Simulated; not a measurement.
Ca started on a Zn site and Ca started on a Zn site, 5.63 Å apart on the ideal sites in zincblende ZnSe, 64 atoms, charge 0

All numbers come from an electronic-structure code (PAW, plane waves, no spin–orbit coupling) at the single k point (¼, ¼, ¼) without its symmetry partners. The atoms were relaxed with PBEsol in a fixed cell; other functionals are single points on those atoms unless said otherwise. The valence top and gap of the host come from its small cell on a dense mesh, with the band extrema sought between the mesh points, lined up by the mean potential, PBEsol gap 1.24 eV, HSE06 gap 2.50 eV, r²SCAN gap 1.94 eV.

Cell: a = 11.267 Å, b = 11.267 Å, c = 11.267 Å, α = 90.00°, β = 90.00°, γ = 90.00°.

Nearest atoms after relaxation, from the placed atom (for vacancies from the middle of the vacant sites): Se at 2.71 Å, Se at 2.72 Å, Se at 2.72 Å, Se at 2.73 Å.

Chemical potentials μ are those of reference phases of the elements at zero temperature by the same functional (the usual solids, diamond for C, grey Sn, and the molecules H2, N2, O2, F2, Cl2, Br2 and S8).

```csv
functional,E(defect) − E(host) − Σ nμ + q·E_VBM (eV),monopole (eV),alignment (eV),formation energy at E_F = VBM (eV),moment (μB),"wall time, shared host"
PBEsol,-2.96,0.00,0.00,-2.96,0 (no spin),11 s on NVIDIA H100 (relaxation)
```

**Question.** Estimate the formation energy and moment that HSE06 gives on these atoms.

**Answer.** -2.37 eV at E_F = VBM, moment 0 (no spin). r²SCAN gives -3.00 eV.

HSE06 one-electron levels near the gap (the ten most localised at most), from the host's valence top:

| level (eV) | spin | filling | atoms sharing it | element of the atom with most weight |
| --- | --- | --- | --- | --- |
| -0.05 | both | 2.00 | 47.5 | spread |
| -0.05 | both | 2.00 | 47.8 | spread |

r²SCAN one-electron levels near the gap (the ten most localised at most), from the host's valence top:

```csv
level (eV),spin,filling,atoms sharing it,element of the atom with most weight
-0.03,both,2.00,49.1,spread
-0.03,both,2.00,49.5,spread
```

All elements are taken at their own reference at once; growth conditions shift these energies, within the limits that competing phases set.

One k point and a cell of this size can leave errors of several tenths of an eV in such numbers.
